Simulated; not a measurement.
Computed with DFT PBE, scalar-relativistic, plane waves, PAW. All cells share a 420 eV cutoff and Γ-centred k meshes spaced at most about 0.3 Å⁻¹ (about 0.25 or finer for metals, 2π included). No spin polarisation.

All energies are static (0 K, no zero-point motion).

Two forms of RbGa3Te2 were relaxed alike.

A.

Space group Cmmm (No. 65). a = 8.163 Å, b = 10.562 Å, c = 4.257 Å, α = 90.00°, β = 90.00°, γ = 90.00°
```tsv
atom	site	symmetry	x	y	z
Rb	2a	mmm	0.0000	0.0000	0.0000
Ga	4i	m2m	0.5000	0.8337	0.0000
Ga	2c	mmm	0.5000	0.0000	0.5000
Te	4f	..2/m	0.2500	0.7500	0.5000
```

B.

Space group R-3m:H (No. 166). a = 5.352 Å, b = 5.352 Å, c = 25.198 Å, α = 90.00°, β = 90.00°, γ = 120.00°
| atom | site | symmetry | x | y | z |
| --- | --- | --- | --- | --- | --- |
| Rb | 3a | -3m | 0.0000 | 0.0000 | 0.0000 |
| Ga | 9d | .2/m | 0.8333 | 0.6667 | 0.1667 |
| Te | 6c | 3m | 0.3333 | 0.6667 | 0.0909 |

Question: Which would you expect to be lower, and how large is the difference?

Answer: A is lower, by 49 meV/atom. A has space group Cmmm (No. 65), 30.6 Å³/atom and no gap on its mesh; B has space group R-3m (No. 166), 34.7 Å³/atom and no gap. Counting Te atoms around Ga and Rb (those within 1.25 times the shortest such distance or 1.15 times the sum of covalent radii; the shortest distance is added where it is long for a bond; a slash parts the counts of unlike sites), A has Rb 8, Ga 4 from 3.1 Å/4 from 3.3 Å and B has Rb 6, Ga 4 from 3.3 Å. The denser one is the lower, and pressure would at first widen the difference. In A, Rb has 2 Ga at 3.52 Å, 8 Te at 3.96 Å and 2 Rb at 4.26 Å; Ga on a site of symmetry m2m has 2 Ga at 2.76 Å, 4 Te at 3.08 Å, 1 Ga at 3.51 Å and 1 Rb at 3.52 Å; Te has 4 Ga at 3.08 Å, 2 Ga at 3.34 Å and 4 Rb at 3.96 Å; 1 more site not described. In B, Rb is surrounded by 6 Te at 3.85 Å and 6 Ga at 4.47 Å; around Ga lie 4 Ga at 2.68 Å, 4 Te at 3.29 Å and 2 Rb at 4.47 Å; around Te lie 6 Ga at 3.29 Å, 1 Te at 3.82 Å and 3 Rb at 3.85 Å. Both come from invented guesses.

These runs have no spin–orbit coupling, which can matter for Te. Cells relaxed within their symmetry can be saddle points.
